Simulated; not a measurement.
**What strain does to TiSSe (Janus 2H monolayer)**

A free-standing Janus 2H monolayer of TiSSe, relaxed with r2SCAN. In-plane lattice: a = 3.422 Å, b = 3.422 Å, γ = 120.0°; thickness between the outer nuclei 3.09 Å. Around Ti lie 3 S at 2.43 Å and 3 Se at 2.59 Å; around S lie 3 Ti at 2.43 Å; around Se lie 3 Ti at 2.59 Å.

The axes x, y and z are those of this cell:
```
CELL_PARAMETERS angstrom
3.42235 0.00000 0.00000
-1.71117 2.96384 0.00000
0.00000 0.00000 30.78627
ATOMIC_POSITIONS crystal
Ti 0.33333 0.66667 0.29517
S 0.66667 0.33333 0.34107
Se 0.66667 0.33333 0.24077
```
The sheet repeats along a and b alone.

Unstrained: With PBE the valence top lies at Γ and the conduction bottom at Γ–M (0.81 of the way from Γ), 0.640 eV higher; the smallest vertical gap, at Γ–M (0.90 of the way from Γ), is 1.020 eV. With r2SCAN the valence top lies at Γ and the conduction bottom at Γ–M (0.81 of the way from Γ), 0.934 eV higher; the smallest vertical gap, at Γ–K (0.50 of the way from Γ), is 1.304 eV. HSE06 gives an indirect gap of 1.475 eV, from Γ to Γ–M (0.90 of the way from Γ); the least direct gap is 1.902 eV at M. Meshes: PBE 12×12×1, r2SCAN 12×12×1, HSE06 6×6×1. Strains are changes of length per length, and xy shears are angles. After each strain the atoms were relaxed again with r2SCAN within the symmetry that the strain leaves, so tilts or polar shifts that break it weren't tested; points keep the names that they have in the unstrained zone. Note: simulated data, non-magnetic, for a generated structure that need not be the stable one.

Changes of the least gap in eV (an overlap counts as a negative gap):
```
                                     strain  area change (%)  space group     PBE  r2SCAN   HSE06  energy rise, r2SCAN (meV/atom)
                    in-plane biaxial -4.0 %             -7.8            –  -0.369  -0.394  -0.466                            43.4
xy shear, engineering strain (angle) +5.0 %             -0.1            –  -0.222  -0.233       –                             8.2
                    in-plane biaxial -3.0 %             -5.9            –  -0.267  -0.285  -0.339                            23.9
                    in-plane biaxial -1.5 %             -3.0            –  -0.127  -0.135  -0.161                             5.8
```

In-plane biaxial -4.0 %. HSE06: the gap goes from 1.475 to 1.009 eV (-0.466 eV). Stress change with r2SCAN, compression positive: xx +5.58, yy +5.58 N/m. For HSE06, dE_g/d ln A = 5.7 eV over this step.

Xy shear, engineering strain (angle) +5.0 %. r2SCAN: the gap goes from 0.934 to 0.701 eV (-0.233 eV); the edges go from Γ → Γ–M (0.81) to Γ → (0.419, -0.008, 0); with r2SCAN the top three valence levels at Γ, grouped 2+1 from the top over 589 meV, become 1+1+1 over 765 meV. Stress change with r2SCAN, compression positive: xx -0.04, yy +0.19, xy -1.56 N/m.

In-plane biaxial -3.0 %. HSE06: the gap goes from 1.475 to 1.136 eV (-0.339 eV). Stress change with r2SCAN, compression positive: xx +4.03, yy +4.03 N/m. For HSE06, dE_g/d ln A = 5.6 eV over this step.

In-plane biaxial -1.5 %. HSE06: the gap goes from 1.475 to 1.314 eV (-0.161 eV); with r2SCAN the top three valence levels at Γ, grouped 2+1 from the top over 589 meV, become 2+1 over 852 meV. Stress change with r2SCAN, compression positive: xx +1.90, yy +1.90 N/m. For HSE06, dE_g/d ln A = 5.3 eV over this step.

The runs are scalar-relativistic, without spin-orbit coupling.

Where an edge lies off the special points, it is a point of the mesh or the k point where a search put PBE's edge or least direct gap, reused for the other functionals, whose own edges may lie a little apart.

Coordinates of k points refer to the reciprocal vectors of the primitive cell of the runs.

The meshes of the hybrids are coarse, so their gaps aren't converged to the digits shown.

The splittings at Γ are without spin-orbit coupling, which regroups them where it is of like size or larger.

Wall-clock times with 3 atoms in the input: PBE single point (5 runs), 9.2 to 35 s each; r2SCAN single point (5 runs), 21 to 74 s each; HSE06 single point (4 runs), 4.4 to 4.9 min each. They ran on 4 threads of Intel Xeon at 2.5 GHz (Skylake/Cascade Lake). Launch command: `dft run input.yaml --threads 4 --pin off --max-ram 5529MiB --backend cpu --events-out ev --progress --plain --runs-dir out`. Each time covers all that its run computed. The hosts were shared, so the times are rough. The program was a development build.
